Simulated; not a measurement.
Method: DFT PBE, scalar-relativistic, plane waves, PAW. Settings: cutoff 420 eV, Γ-centred meshes spaced at most about 0.3 Å⁻¹, and about 0.25 Å⁻¹ or finer for metals (2π included), Gaussian smearing. No spin polarisation.

Temperature and zero-point effects are left out.

Two relaxed structures of LuIn2BrO2:

A.

```xyz
6
Lattice="3.8591 0.0000 0.0000 0.0000 3.8591 0.0000 0.0000 0.0000 8.9429" Properties=species:S:1:pos:R:3 pbc="T T T"
Lu    1.9296    1.9296    0.3708
In    1.9296    1.9296    4.7731
In    0.0000    0.0000    2.5542
Br    0.0000    0.0000    7.4466
O     1.9296    0.0000    1.3706
O     0.0000    1.9296    1.3706
```

B.

```xyz
6
Lattice="1.8429 1.0640 12.6949 -1.8429 1.0640 12.6949 0.0000 -2.1280 12.6949" Properties=species:S:1:pos:R:3 pbc="T T T"
Lu    0.0000    0.0000   14.5230
In    0.0000    0.0000    5.1397
In    0.0000    0.0000   23.4271
Br    0.0000    0.0000   34.1729
O     0.0000    0.0000    1.4125
O     0.0000    0.0000   16.5370
```

Question: Which form is favoured at zero pressure, and by what margin per atom?

Answer: A is lower, by 98 meV/atom. A has space group P4mm (No. 99), 22.2 Å³/atom and a gap of 0.34 eV on its mesh; B has space group R3m (No. 160), 24.9 Å³/atom and a gap of 0.03 eV. The shortest distance is 2.17 Å (Lu–O) in A and 2.01 Å (Lu–O) in B. In A, around Lu lie 4 O at 2.17 Å, 4 Br at 3.31 Å and 4 In at 3.49 Å; In on its first site is surrounded by 4 In at 3.52 Å, 4 Br at 3.82 Å, 4 In at 3.86 Å and 4 O at 3.91 Å; around Br lie 4 Lu at 3.31 Å, 4 O at 3.46 Å and 4 In at 3.82 Å; O is surrounded by 2 Lu at 2.17 Å, 2 In at 2.26 Å, 4 O at 2.73 Å, 2 Br at 3.46 Å, 4 O at 3.86 Å and 2 In at 3.91 Å; 1 more site not described. In B, around Lu lie 1 O at 2.01 Å and 3 O at 2.17 Å; around In on its first site lie 3 O at 2.49 Å; Br is surrounded by 3 In at 2.89 Å; around O on its first site lie 3 Lu at 2.17 Å; 2 more sites not described. Both come from invented guesses.

Weakly bound directions are ill-defined at this level, which has no dispersion term (R3m), and this can change margins and order among such cells. Kohn–Sham gaps at this level usually fall short of measured ones. Cells relaxed within their symmetry can be saddle points.
